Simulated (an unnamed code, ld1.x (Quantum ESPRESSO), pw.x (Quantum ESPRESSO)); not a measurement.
## pw.x on bcc Os: one setting changed

Potential: norm-conserving Troullier–Martins (Kleinman–Bylander form), ld1.x (Quantum ESPRESSO) 7.5, PBEsol; core [Xe] 4f14, reference 5d6 6s1 6p1; waves: 6p (bound): rc 3.65 bohr; 5d (bound): rc 2.35 bohr; 5f channel at -0.15 Ry: rc 3.70 bohr; 6s (bound): rc 1.85 bohr; local part: the s channel; core correction: a·sin(br)/r model core, default radius (core density twice the valence density).

The reference run (k-mesh 15³, cutoffs 70/280 Ry, Fermi–Dirac 0.01 Ry, mixing_beta 0.4, conv_thr 1e-9, no spin) gives -1.45 GPa at 14.348 Å³/atom, where all-electron LAPW gives 0.50 GPa. This run, with its own iteration cap, changes smearing to box, a wrong or extreme entry chosen on purpose.

```
&control
  calculation='scf', prefix='x', pseudo_dir='./', outdir='./tmp', tstress=.true., disk_io='none'
/
&system
  ibrav=0, nat=1, ntyp=1, ecutwfc=70, ecutrho=280, nbnd=11,
  occupations='smearing', smearing='box', degauss=0.01
/
&electrons
  conv_thr=1e-09, mixing_beta=0.4, electron_maxstep=70
/
ATOMIC_SPECIES
Os 1.0 Os.UPF
CELL_PARAMETERS angstrom
  -1.53077182 1.53077182 1.53077182
  1.53077182 -1.53077182 1.53077182
  1.53077182 1.53077182 -1.53077182
ATOMIC_POSITIONS crystal
Os 0.0000 0.0000 0.0000
K_POINTS automatic
15 15 15 0 0 0
```

```bash
pw.x < Os.scf.in > Os.scf.out
```

Question: How does the run end?

Answer: It stops with "set_occupations: smearing box unknown".

```
Error in routine  set_occupations (1):
      smearing box unknown
```

Time and hardware: one of the runs behind this took 1.6 s of wall time on one thread of Arm Neoverse V2. The host was shared, so the time is rough.
